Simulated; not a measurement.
## TlCrF4: start and end of a relaxation

The guess for TlCrF4 was made by a generator: species swapped into a database cell of NbVO4 (Cmmm, No. 65), with Cr on the Nb sites, Tl on the V sites and F on the O sites. The dimensions are guesses.

POSCAR.start

```
Cr Tl F
1.0
     3.64224   -3.70638    0.00000
     3.64224    3.70638    0.00000
     0.00000    0.00000    3.39286
Cr Tl F
1 1 4
Direct
  0.50000 0.50000 0.50000
  0.00000 0.00000 0.00000
  0.19636 0.19636 0.50000
  0.80364 0.80364 0.50000
  0.30230 0.69770 0.00000
  0.69770 0.30230 0.00000
```

These are results of DFT PBE, scalar-relativistic, plane waves, PAW, not measurements. Cutoff 420 eV, Gaussian smearing, Γ-centred meshes. Cell and atoms relax first on a coarse mesh, the cell is then made exact in the group found at 0.06 to 0.08 Å, and last on a converged mesh; the steps can't lower the symmetry of their start. Collinear spin, starting moments Cr 3.0 μB.

POSCAR.end

```
Cr Tl F
1.0
     4.08842   -4.15468    0.00000
     4.08842    4.15468    0.00000
     0.00000    0.00000    3.14989
Cr Tl F
1 1 4
Direct
  0.50000 0.50000 0.50000
  0.00000 0.00000 0.00000
  0.27046 0.27046 0.50000
  0.72954 0.72954 0.50000
  0.35171 0.64829 0.00000
  0.64829 0.35171 0.00000
```

The symmetry stays Cmmm (No. 65). The volume per atom grows by 16.8 %, from 15.3 to 17.8 Å³. The shortest distance goes from 2.21 Å (Cr–F) to 1.88 Å (Cr–F).

For TlCrF4, the volume per atom is 17.83 Å³, the density is 5.16 g/cm³ and the energy over the elements is −2.324 eV/atom. The gap on the 6×6×8 mesh of the 6-atom cell is 1.10 eV. The net moment per atom is 0.50 μB. The moment by site is Cr 2.3 μB.

Energies over the elements count from the elements' standard structures at the same level (F₂ as a molecule), with no fitted energy shifts.

The last run used collinear spin and Gaussian smearing of 0.02 eV. No dispersion correction is applied, so the spacing and binding between layers, chains or molecules are poorly described. These runs have no spin–orbit coupling, which can matter for Tl. Kohn–Sham gaps at this level usually fall short of measured ones. The missing spin–orbit coupling can work the other way here. No Hubbard U is applied to the 3d shell of Cr. The magnetic state reached may not be the lowest. A later test with randomly moved atoms came back to the same energy, though modes that don't fit the test's cell weren't probed. Another cell of the same search, in P4/mmm, lies 55 meV/atom lower, so this cell isn't the stable form at this level. Site moments count only spheres around the atoms; the net moment includes the space between them.

Run times: 3 of the runs behind this (PBE cell relaxation; inputs of 6 atoms) took 26 to 92 s of wall time each, on one thread of Intel Xeon 6975P-C (Granite Rapids). Launch command: `dft run input.yaml --threads 1 --pin off --max-ram 2560MiB --backend cpu --events-out ev --progress --plain --runs-dir out`. The hosts were shared with other jobs. The program was a development build.
